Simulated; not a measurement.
## Energy ranking of Ge3Cl structures

Method: DFT PBE, scalar-relativistic, plane waves, PAW. Settings: cutoff 420 eV, Γ-centred meshes spaced at most about 0.3 Å⁻¹, and about 0.25 Å⁻¹ or finer for metals (2π included), Gaussian smearing. No spin polarisation.

Formation energies are uncorrected and refer to the elements' standard structures at the same level (Cl₂ as a molecule).

Temperature and zero-point effects are left out. The comparison covers the computed candidates alone. No dispersion correction is applied, so the spacing and binding between layers, chains or molecules are poorly described (I4/mmm), and this can change margins and order among such cells. In Fm-3m, I4/mmm, Pm-3m an odd number of electrons in the primitive cell allows no gap without spin; a larger cell or a magnetic state could open one.

Invented guesses were relaxed alike, and ends that match in structure were merged. ΔE counts from the first row. Coordination counts Ge atoms around Cl (those within 1.25 times the shortest such distance or 1.15 times the sum of covalent radii; a plus sign parts nearer from farther groups; the shortest distance is added where it is long for a bond). The ends were matched against large subsets of the Crystallography Open Database and the Materials Project, so a missing match doesn't prove that a structure is unreported.

| # | reached from | type and space group | atoms | Å³/atom | coordination | ΔE (meV/atom) | gap on mesh (eV) | in databases |
| --- | --- | --- | --- | --- | --- | --- | --- | --- |
| 1 | Ca3Eu type (P6_3/mmc) | P6_3/mmc (No. 194) | 8 | 23.4 | Cl 6+6 from 3.1 Å | 0 | 0.00 | no match |
| 2 | GdMg3 type (Fm-3m) | BiF3 (D0_3), Fm-3m (No. 225) | 4 | 19.8 | Cl 8+6 from 3.0 Å | 75 | 0.00 | no match |
| 3 | TiAl3 (D0_22) type (I4/mmm) | I4/mmm (No. 139) | 4 | 22.2 | Cl 4 from 2.7 Å | 126 | 0.00 | no match |
| 4 | A15 type (Pm-3n) | Pm-3n (No. 223) | 8 | 21.3 | Cl 12 from 3.1 Å | 242 | 0.00 | no match |
| 5 | anti-ReO3 type (Pm-3m) | anti-ReO3, Pm-3m (No. 221) | 4 | 32.7 | Cl 6 | 944 | 0.00 | no match |

The lowest: Space group P6_3/mmc (No. 194), hexagonal, a = 7.638 Å, c = 3.708 Å. Ge is surrounded by 4 Ge at 2.67 Å, 2 Cl at 3.10 Å, 2 Ge at 3.33 Å, 2 Ge at 3.71 Å and 2 Cl at 3.83 Å; Cl has 6 Ge at 3.10 Å, 2 Cl at 3.71 Å and 6 Ge at 3.83 Å. Its energy over the elements is +0.12 eV/atom. It can't be a ground state, since the elements alone are lower. An observed structure of this formula, if there is one, may be missing.

Space group P6_3/mmc (No. 194). a = 7.638 Å, b = 7.638 Å, c = 3.708 Å, α = 90.00°, β = 90.00°, γ = 120.00°
```
atom  site  symmetry       x       y       z
  Ge    6h       mm2  0.2903  0.1451  0.7500
  Cl    2d      -6m2  0.6667  0.3333  0.2500
```

The second: Space group Fm-3m (No. 225), cubic, a = 6.813 Å. Ge on a site of symmetry m-3m has 8 Ge at 2.95 Å and 6 Cl at 3.41 Å; around Ge on a site of symmetry -43m lie 4 Cl at 2.95 Å, 4 Ge at 2.95 Å and 6 Ge at 3.41 Å; Cl is surrounded by 8 Ge at 2.95 Å and 6 Ge at 3.41 Å. Counting Ge atoms around Cl, the first has Cl 6+6 from 3.1 Å and the second has Cl 8+6 from 3.0 Å. Cells relaxed within their symmetry can be saddle points. Some types were kept out of the candidates beforehand, so the set may lack a known form.
